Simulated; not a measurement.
## Two states of Cu₂SO₂

```
O S Cu
1.0
     3.41762    0.00000    0.00000
     1.67109   -2.85440    0.00000
     0.00000    0.00000   24.26909
O S Cu
4 2 4
Direct
  0.32748 0.30596 0.43570
  0.66737 0.71037 0.18308
  0.28147 0.33899 0.12520
  0.62352 0.68705 0.37411
  0.93230 0.04893 0.03502
  0.98216 0.02413 0.27021
  0.21655 0.39885 0.34199
  0.68493 0.69214 0.10947
  0.30472 0.35094 0.20934
  0.59108 0.65044 0.45092
```

Single point with r2SCAN. Cutoff 500 eV, PAW datasets, 6×6×1 (shifted by 0, 0.5, 0 steps) k mesh, fermi-dirac filling (width 0.0106 eV).

State A: O3 down, S5 down, Cu10 down (collinear spin). State B: O1 down, O3 up, O4 down, S5 up, Cu7 down, Cu9 up, Cu10 down (collinear spin).

Problem. Which state is lower, and how do they differ?

Solution. State B is lower by 5.2 meV an atom at zero smearing. So small a gap isn't resolved on this mesh where a state is a metal.

```csv
state,free energy (meV/atom),largest moment in a small sphere (μB),net moment (μB/cell),gap on mesh (eV),pressure (GPa),largest force (eV/Å)
A,5.2,0.89,2.07,metal,0.6,2.84
B,0.0,0.83,0.21,metal,0.9,2.72
```

Origin: a slab in vacuum, so it need not be a known compound. Caveats: the exchange-correlation potential is rough where the density is thin; the k mesh is coarse if the cell is a metal; atoms or cell far from equilibrium; stress is the mean over slab and vacuum.

Time and hardware: of two timed runs behind this (inputs of 10 atoms), the shorter took 84 s of wall time and the longer 1.9 min, on 2 threads (processor not recorded). The program was a development build.
